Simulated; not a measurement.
SiGeHH (chair-type functionalised monolayer), relaxed with r2SCAN. The sheet's in-plane cell has a = 3.934 Å, b = 3.934 Å (γ = 120.0°), and its outermost atoms lie 3.75 Å apart along the normal. Around Si lie 1 H at 1.49 Å and 3 Ge at 2.38 Å; around Ge lie 1 H at 1.53 Å and 3 Si at 2.38 Å; around H lie 1 Si at 1.49 Å; around H lie 1 Ge at 1.53 Å.

```
CELL_PARAMETERS angstrom
3.93426 0.00000 0.00000
-1.96713 3.40716 0.00000
0.00000 0.00000 31.10520
ATOMIC_POSITIONS crystal
Si 0.33333 0.66667 0.33265
Ge 0.66667 0.33333 0.30942
H 0.33333 0.66667 0.38057
H 0.66667 0.33333 0.26011
```
Two periodic directions, a and b.

4 runs of the program on this cell differ in the functional (and in the settings that go with it). Levels are in eV from each run's valence top; v1 is the last filled band, c1 the first empty one.

Run A, mean stress +0.8 N/m (compression positive):
```tsv
point	v5	v3	v1	c1	c2	c3
Γ	-10.90	-2.53	0.00	1.93	3.93	4.07
M	-8.99	-3.69	-1.51	2.14	3.77	4.73
K	-8.41	-3.38	-3.01	4.18	4.61	4.86
```

Run B, mean stress -0.8 N/m (compression positive):
```tsv
point	v5	v3	v1	c1	c2	c3
Γ	-10.92	-2.43	0.00	1.81	3.98	4.02
M	-9.02	-3.64	-1.51	2.04	3.62	4.67
K	-8.46	-3.41	-2.95	3.98	4.52	4.78
```

Run C, mean stress +0.2 N/m (compression positive):
```tsv
point	v5	v3	v1	c1	c2	c3
Γ	-12.14	-2.95	0.00	3.35	5.24	5.61
M	-10.00	-4.19	-1.68	3.52	5.23	6.28
K	-9.31	-3.76	-3.45	5.64	6.21	6.43
```

Run D, mean stress -0.3 N/m (compression positive):
```tsv
point	v5	v3	v1	c1	c2	c3
Γ	-12.45	-3.05	0.00	3.51	5.68	5.75
M	-10.25	-4.33	-1.74	3.66	5.42	6.54
K	-9.55	-3.86	-3.57	5.82	6.45	6.68
```

Task: Match the runs to LDA, PBE, PBE0, r2SCAN0.

Result: A is PBE, B is LDA, C is PBE0, D is r2SCAN0. In order of the gap: LDA 1.81, PBE 1.93, PBE0 3.35, r2SCAN0 3.51 eV.

No spin polarisation. The prototype was imposed, so other structures may be more stable.

Spin-orbit coupling is left out.

The program warns that its thresholds are loose for a hybrid's stress.

The meshes of the hybrids are coarse, so their gaps aren't converged to the digits shown.

For some runs the program warns that the potential is rough where the density is thin, which bears on empty states near the vacuum.

Wall times with 4 atoms in the input: LDA single point, 4.6 s; PBE band structure, 6.6 s; r2SCAN relaxation, 20 s; PBE relaxation, 23 s; PBE0 single point, 96 s; r2SCAN0 single point, 1.9 min. They ran on 4 threads of Arm Neoverse V1. Launch command: `dft run input.yaml --threads 4 --pin off --max-ram 5529MiB --backend cpu --events-out ev --progress --plain --runs-dir out`. This isn't a like-for-like benchmark. The hosts were shared with other jobs. The program was a development build.
